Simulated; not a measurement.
**LaP: the band gap up the ladder of functionals**

One table from this session's results is given with a row withheld; the runs are named, their logs left out.

Code: an electronic-structure code. PAW datasets, plane waves. All values are calculated for a non-magnetic cell, which may be hypothetical.

### The cell

The cell was relaxed beforehand with r2SCAN.

The sheet's in-plane cell has a = 4.820 Å, b = 4.820 Å (γ = 120.0°), and its outermost atoms lie 0.00 Å apart along the normal. Around La lie 3 P at 2.78 Å; around P lie 3 La at 2.78 Å.

As a file:

```
La P
1.0
     4.82032    0.00000    0.00000
    -2.41016    4.17452    0.00000
     0.00000    0.00000   24.60000
La P
1 1
Direct
  0.33333 0.66667 0.33331
  0.66667 0.33333 0.33336
```
Two periodic directions, a and b.

Set-up of the first run:

input.yaml

```yaml
crystal:
  lattice:
    - [4.8203225173, 0.0, 0.0]
    - [-2.4101612587, 4.1745217544, 0.0]
    - [0.0, 0.0, 24.6]
  atoms:
    - { symbol: La, position: [0.3333333333, 0.6666666667, 0.3333050146] }
    - { symbol: P, position: [0.6666666667, 0.3333333333, 0.3333616521] }
  periodic: [true, true, false]
kpoints:
  mp_grid: { grid: [6, 6, 1] }
  band_path:
    path:
      - [0, 0, 0]
      - [0.5, 0, 0]
      - [0.3333333333333, 0.3333333333333, 0]
      - [0, 0, 0]
    npoints: 10
hamiltonian:
  xc: pbe
scf:
  occupations: { method: fermi_dirac, width: 0.02 }
  n_extra_bands: 4
output:
  forces: true
  stress: true
  eigenvalues: true
```

Command:

```
dft run input.yaml --threads 2 --pin off --max-ram 20275MiB --backend cpu --events-out ev --progress --plain --runs-dir out
```

Among the steps run: PBE bands along the symmetry lines; r2SCAN at the same geometry; Single point with HSE06; PBE+SOC at the same geometry; PBE0; LDA; HSE06+SOC at the same geometry; r2SCANh; Single point with Hartree-Fock.

One table of the session follows, with a row left open; its other results are not shown here.

```
       level  gap (eV)
         PBE      1.20
      r2SCAN      1.58
       HSE06      1.94
     PBE+SOC      1.10
        PBE0         ?
         LDA      1.13
   HSE06+SOC      1.83
     r2SCANh      2.08
Hartree-Fock      6.32
```

Q: Estimate the row for PBE0 from the others.

**Answer.** gap (eV): 2.65. In the column «gap (eV)» it lies between r2SCANh (2.08) and Hartree-Fock (6.32).

In words: The gap runs from 1.10 eV (PBE+SOC) to 6.32 eV (Hartree-Fock). Against HSE06, PBE is short by 0.74 eV, at 62 % of it, and r2SCAN 81 %. PBE0 lies 0.71 eV above HSE06, which differs from it by screening the long-range exchange.

Caveats from the session: Warnings in the runs' records: stress exchange threshold loose, stress scf threshold loose.

Run times: 9 timed runs behind this (inputs of 2 atoms) needed 3 to 64 s of wall time each (median 34 s), on 2 threads of AMD EPYC 7R13 (Zen 3), plus one NVIDIA H100 GPU for 6 of the runs. For example: LDA single point, 3 s on 2 threads; PBE band structure, 5.2 s on 2 threads; r2SCAN single point, 8.6 s on 2 threads; PBE0 single point, 34 s on one NVIDIA H100 GPU, with 2 threads; HSE06 single point, 44 s on one NVIDIA H100 GPU, with 2 threads; r2SCANh single point, 48 s on one NVIDIA H100 GPU, with 2 threads. The times give a sense of scale, and aren't a controlled comparison. The hosts were shared, so the times are rough. The program was a development build.
